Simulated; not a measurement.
**Field gradients at the nuclei in SnI4**

The cell is a computed structure from the Materials Project (it need not be an observed phase) whose atoms were relaxed with PBE, the cell held.

```cif
data_SnI4
_symmetry_space_group_name_H-M 'Pa-3'
_symmetry_Int_Tables_number 205
_cell_length_a 12.6159
_cell_length_b 12.6159
_cell_length_c 12.6159
_cell_angle_alpha 90.000
_cell_angle_beta 90.000
_cell_angle_gamma 90.000
loop_
_atom_site_label
_atom_site_type_symbol
_atom_site_symmetry_multiplicity
_atom_site_Wyckoff_symbol
_atom_site_fract_x
_atom_site_fract_y
_atom_site_fract_z
Sn Sn 8 c 0.1317 0.1317 0.1317
I9 I 8 c 0.2553 0.2553 0.2553
I17 I 24 d 0.0145 0.0020 0.2566
```

One atom of each set is listed.

Method: Kohn–Sham DFT, LDA, plane waves and PAW, scalar-relativistic, 420 eV cutoff, Γ-centred 3×3×3 k-points, Fermi–Dirac smearing 0.02 eV.

C_Q = eQV_zz/h, which is 24.18 MHz for Q = 1 b and V_zz = 10²¹ V/m²; η = (V_xx − V_yy)/V_zz.

I-127: I = 5/2, Q = -688.2 mb. Nuclear quadrupole moments: year-2017 set (Pyykkö).

Q: Which values are expected at the nuclei?

A: 

```csv
site,atoms,first shell,"V_xx, V_yy, V_zz (10²¹ V/m²)",η,C_Q (MHz)
Sn,8,4 I at 2.70–2.71 Å,"0.30, 0.30, -0.60",0.00,–
I9,8,1 Sn at 2.70 Å,"-44.1, -44.1, 88.2",0.00,-1468
I17,24,1 Sn at 2.71 Å,"-42.2, -43.7, 85.8",0.02,-1428
```

An axis of threefold or higher order runs through Sn and I9, so V_zz lies along it and η is zero. At I17 V_zz points along its bond to Sn (within 1°).

Sn has no stable isotope with a ground-state quadrupole moment in the table, so no C_Q is given.

The largest force is 0.3 eV/Å, so the atoms aren't at the calculated equilibrium and relaxing them would move these values. Without spin–orbit coupling the gradients at and beside I can be off by some per cent, at some sites by more.

Hardware: 4 threads of Arm Neoverse V1 (aarch64; 8 cores open to the job, memory cap 8.0 GiB, no GPU), a shared host with a load of 0.7 a core. Wall time 2.5 min, CPU time 9.5 min, peak memory 6.2 GiB.
